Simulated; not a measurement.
BP (4H polytype) was put through the program (plane waves). It starts from the PBE minimum.

Structure:
```xyz
8
Lattice="3.2071 0.0000 0.0000 -1.6036 2.7775 0.0000 0.0000 0.0000 10.5537" Properties=species:S:1:pos:R:3 pbc="T T T"
B     0.0000    0.0000    0.0077
B     0.0000    1.8516    2.6318
B     0.0000    0.0000    5.2846
B     1.6036    0.9258    7.9087
P     0.0000    0.0000    1.9729
P     0.0000    1.8516    4.6220
P     0.0000    0.0000    7.2498
P     1.6036    0.9258    9.8989
```

Main lines of the log:
```
Pseudopotential: B, paw, valence charge 3, recommended cutoff 500 eV
Pseudopotential: P, paw, valence charge 5, recommended cutoff 500 eV
Crystal: 8 atoms, lattice volume = 94.010 Å³
Basis set: ecut = 500 eV, 2385 PW (Γ)
Bands: 24, of which v1, the nominal top of the filled ones, is band 16 counted from 1 (15 counted from 0)
Symmetry: 12 space group operations
Space group: P63mc (ITA 186)
k-points: 38 of 288
preconditioner: auto → none  [insulator: Δε(μ)=1.479 eV  σ=0.020 eV  ℏωp=21.7 eV]
SCF 1 converged in 7 iterations: F = -3666.720509 eV  dr2 = 1.77e-8
relax step 1: F+E_penalty+E_count = -3666.72050861 eV  max|allowed force component| = 1.255e-2 eV/Å  Δτ_max = 0.0000 Å  P = -1.270 GPa  Ω = 94.010 Å³
SCF 2 converged in 5 iterations: F = -3666.722913 eV  dr2 = 4.66e-8
relax step 2: F+E_penalty+E_count = -3666.72291283 eV  max|allowed force component| = 1.546e-2 eV/Å  Δτ_max = 0.0007 Å  P = -0.534 GPa  Ω = 93.595 Å³
SCF 3 converged in 5 iterations: F = -3666.723399 eV  dr2 = 3.43e-8
relax step 3: F+E_penalty+E_count = -3666.72339893 eV  max|allowed force component| = 9.904e-3 eV/Å  Δτ_max = 0.0009 Å  P = +0.059 GPa  Ω = 93.269 Å³
SCF 4 converged in 4 iterations: F = -3666.723419 eV  dr2 = 9.53e-8
relax step 4: F+E_penalty+E_count = -3666.72341863 eV  max|allowed force component| = 2.118e-2 eV/Å  Δτ_max = 0.0002 Å  P = -0.002 GPa  Ω = 93.302 Å³
SCF 5 converged in 4 iterations: F = -3666.723466 eV  dr2 = 1.58e-8
relax step 5: F+E_penalty+E_count = -3666.72346561 eV  max|allowed force component| = 3.268e-3 eV/Å  Δτ_max = 0.0005 Å  P = +0.006 GPa  Ω = 93.297 Å³
SCF 6 converged in 5 iterations: F = -3666.723377 eV  dr2 = 2.60e-11
relax step 6: F+E_penalty+E_count = -3666.72337731 eV  max|allowed force component| = 3.273e-3 eV/Å  Δτ_max = 0.0000 Å  P = +0.006 GPa  Ω = 93.297 Å³  (SCF on a basis re-selected at this cell)
Free energy (F): -3666.723377 eV
Fermi energy:    10.155372 eV
--- Per-component energies (eV) ---
  E_band       = 76.756786
  E_kinetic    = 485.971737
  E_local      = -268.045098
  E_nonlocal   = 176.636764
  E_hartree    = 68.752904
  E_xc         = -364.417991
  E_vxc        = -432.570986
  E_paw        = -2623.329665
  E_vpaw       = -42.482903
  E_vtau       = 19.741471
  E_ewald      = -1141.854887
  E_core_change = -0.437137
--- Forces (eV/Å), atoms counted from 1 ---
  atom   1  B       0.00000      0.00000      0.00318
  atom   2  B       0.00000      0.00000      0.00293
  atom   3  B       0.00000      0.00000      0.00318
  atom   4  B       0.00000      0.00000      0.00293
  atom   5  P       0.00000      0.00000    -0.00327
  atom   6  P       0.00000      0.00000    -0.00283
  atom   7  P       0.00000      0.00000    -0.00327
  atom   8  P       0.00000      0.00000    -0.00283
--- Stress (GPa, compression-positive) ---
        0.005538       0.000000       0.000000
        0.000000       0.005538       0.000000
        0.000000       0.000000       0.006591
  P = ⅓ Tr σ = 0.0059 GPa (0.059 kbar)
--- Relaxed structure (5 steps of the walk, 5 accepted, 1 SCFs on fresh bases) ---
  F+E_penalty+E_count = -3666.72337731 eV   max|allowed force component| = 3.273e-3 eV/Å
  cell:  # Å, volume = 93.2966 Å³
    - [3.198520, 0.000000, 0.000000]
    - [-1.599260, 2.769999, 0.000000]
    - [0.000000, 0.000000, 10.530212]
  atoms:
    - { symbol: B, position: [0.000000, 0.000000, 0.000781] }
    - { symbol: B, position: [0.333333, 0.666667, 0.249334] }
    - { symbol: B, position: [0.000000, 0.000000, 0.500781] }
    - { symbol: B, position: [0.666667, 0.333333, 0.749334] }
    - { symbol: P, position: [0.000000, 0.000000, 0.186910] }
    - { symbol: P, position: [0.333333, 0.666667, 0.437975] }
    - { symbol: P, position: [0.000000, 0.000000, 0.686910] }
    - { symbol: P, position: [0.666667, 0.333333, 0.937975] }
```

Problem. What input produced it? Give the YAML.

Solution.
```yaml
crystal:
  # lattice and atoms as above
kpoints:
  mp_grid: { grid: [12, 12, 2] }
hamiltonian:
  xc: r2scan
scf:
  occupations: { method: fermi_dirac, width: 0.02 }
relax:
  f_tol: 0.005
  cell: {}
```
The term E_vtau belongs to a meta-GGA, which reads the kinetic-energy density. The relax steps with a changing cell volume need the relax block with cell. Close relatives of this functional can't be ruled out from these lines alone. Keys that only write grids to files are left aside. Not every key shows in the log; this is the file that was used.

Run as `dft run input.yaml --threads 2 --pin off --max-ram 20275MiB --backend cpu --events-out ev --progress --plain --runs-dir out`. Wall time 31 s on 2 threads of AMD EPYC 7R13 Processor (Zen 3) (shared host), load about 3.6 per core; peak host memory 0.57 GiB.

These are computed values for a spin-unpolarised cell that may be hypothetical; none is a measurement.
